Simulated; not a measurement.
Property card for SmAl2Se

Level of theory: DFT PBE, scalar-relativistic, plane waves, PAW, and for the lanthanide a 4f-in-core norm-conserving potential.

Cutoff 690 eV; k points 12×12×8 on the computed 4-atom cell (Γ-centred); Gaussian smearing, width 0.10 eV; no spin polarisation.

The structure is relaxed at this level of theory with its symmetry kept, and needn't be the ground state of this composition.

Space group P4/mmm (No. 123), tetragonal, a = 3.682 Å, c = 6.389 Å. Sm has 2 Se at 3.19 Å, 8 Al at 3.19 Å and 4 Sm at 3.68 Å; Al is surrounded by 1 Al at 2.69 Å, 4 Se at 2.93 Å and 4 Sm at 3.19 Å; around Se lie 8 Al at 2.93 Å, 2 Sm at 3.19 Å and 4 Se at 3.68 Å.

```json
{
  "Volume per atom": "21.65 Å³",
  "Kohn–Sham band gap": "none (metal)",
  "Density of states at the Fermi level": "1.9 states/eV per cell"
}
```

Spin-orbit coupling is left out, which matters for the bands of heavy elements.

The cell was found from a structure generator's guess, not taken from experiment.

The lanthanide is trivalent by construction, without f bands, f moments or other valences.

Wall time of the runs with 4 atoms in the input, where recorded: PBE single point, 73 s; PBE cell relaxation, 2.1 min. They ran on one thread of Arm Neoverse V2. The times give a sense of scale, and aren't a controlled comparison. The hosts were shared, so the times are rough. The program was a development build.
